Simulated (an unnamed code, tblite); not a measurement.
## A script for SnCl$_{2}$ (GFN1-xTB)

These are simulated results from tblite 0.8.0, not measurements. The cell was built from a prototype and was relaxed with r2SCAN+rVV10 in plane waves (unnamed code). Not every such cell is a known phase. All runs are without spin polarisation.

The symmetry is R3m (No. 160, trigonal); a = 4.008 Å, c = 18.732 Å in the conventional setting, 28.95 Å³ an atom. Sn is surrounded by 6 Cl at 2.87 Å; Cl is surrounded by 3 Sn at 2.87 Å.

tblite solves periodic systems at the zone centre alone, so the script builds a cluster of 3×3×1 conventional cells (81 atoms), which folds in a coarse mesh of k points.

Input script:

```python
import json
from ase import Atoms
from ase.build import make_supercell
from ase.units import Bohr, GPa, Hartree
from tblite.interface import Calculator

atoms = Atoms(['Sn', 'Cl', 'Cl'],
              cell=[[2.00393448, 1.15697211, 6.24384557], [-2.00393448, 1.15697211, 6.24384557], [0.0, -2.31394423, 6.24384557]],
              scaled_positions=[[8.2824e-05, 8.2824e-05, 8.2824e-05], [0.424112925, 0.424112925, 0.424112925], [0.242470918, 0.242470918, 0.242470918]],
              pbc=True)
cluster = make_supercell(atoms, [[0, 3, -3], [3, -3, 0], [-1, -1, -1]])
calc = Calculator('GFN1-xTB', cluster.numbers, cluster.positions / Bohr, lattice=cluster.cell[:] / Bohr, periodic=cluster.pbc)
calc.set('temperature', 0.02 / Hartree)
calc.set('max-iter', 150)
res = calc.singlepoint()
levels = res.get('orbital-energies') * Hartree
nv = round(res.get('orbital-occupations').sum() / 2)
cells = len(cluster) // len(atoms)
out = {'energy_per_cell': res.get('energy') * Hartree / cells, 'homo': levels[nv - 1], 'lumo': levels[nv],
       'stress': (-res.get('virial') * Hartree / cluster.get_volume() / GPa).tolist(), 'charges': res.get('charges')[:len(atoms)].tolist(), 'electrons': 2 * nv / cells}
json.dump(out, open('results.json', 'w'))
for key, value in out.items():
    print(key, value)
```

Command: `python run.py`.

Output:

```
------------------------------------------------------------
  cycle        total energy    energy error   density error
------------------------------------------------------------
      1     -301.3108554311  -3.0089343E+02   4.7969878E-01
      2     -301.8418391484  -5.3098372E-01   1.9706494E-01
      3     -301.8439617297  -2.1225813E-03   7.0949158E-02
      4     -301.8443907773  -4.2904759E-04   3.1111893E-04
      5     -301.8443911492  -3.7181576E-07   1.8479174E-04
      6     -301.8443911638  -1.4631496E-08   3.0590964E-05
      7     -301.8443911681  -4.3405635E-09   1.2936268E-05
------------------------------------------------------------

energy_per_cell -304.2075647172572
homo -11.993745791354662
lumo -7.435173811539485
stress [[-9.17264986652621, -4.4272482067511337e-07, -3.4387109214067415e-08], [-4.4272482071097357e-07, -9.172650407843355, -1.2474672618865084e-07], [-3.438710914798374e-08, -1.247467261688116e-07, -9.474691747952278]]
charges [0.5555990621234994, -0.27690792809510817, -0.27868983837423134]
electrons 18.0
```

The cycle table is in hartree for the whole cluster, and the lines after it are in eV (the energy for one cell). The printed stress is in GPa and positive in compression, and the pressure is its mean diagonal.

GFN1-xTB gives a gap of 4.56 eV. On the same cell, plane-wave PBE (unnamed code, 8×8×8 k points and the special points) gives a gap of 2.48 eV and r2SCAN a gap of 2.69 eV; on shared hosts these took about 14 and 30 core-seconds on the 3-atom cell. Spin-orbit coupling, left out in all these runs, can cut or reorder the gap by tenths of an eV, up to about 1 eV with Pb or Bi. xTB was fitted to molecules, so gaps, charges and pressures of solids can be far off, and the gap also depends on the size of the cluster.

The same script was run on cells scaled at fixed shape and fractional coordinates:

```json
{"volume (Å³/atom)": "25.48", "energy (meV/atom)": "-134.9", "pressure (GPa, positive in compression)": "-2.37", "gap (eV)": "4.77"}
{"volume (Å³/atom)": "27.22", "energy (meV/atom)": "-86.0", "pressure (GPa, positive in compression)": "-6.41", "gap (eV)": "4.69"}
{"volume (Å³/atom)": "28.95", "energy (meV/atom)": "0.0", "pressure (GPa, positive in compression)": "-9.27", "gap (eV)": "4.56"}
{"volume (Å³/atom)": "30.69", "energy (meV/atom)": "111.4", "pressure (GPa, positive in compression)": "-11.10", "gap (eV)": "4.41"}
{"volume (Å³/atom)": "32.43", "energy (meV/atom)": "234.6", "pressure (GPa, positive in compression)": "-11.42", "gap (eV)": "4.25"}
```

The minimum lies beyond the smallest of these volumes.

xTB was fitted mostly to molecules, and a small cluster samples few k points, so gaps, pressures and kinks along a curve can be far from a solid's.

Spin-orbit coupling is left out, which matters wherever the heavy atoms make up the band edges.
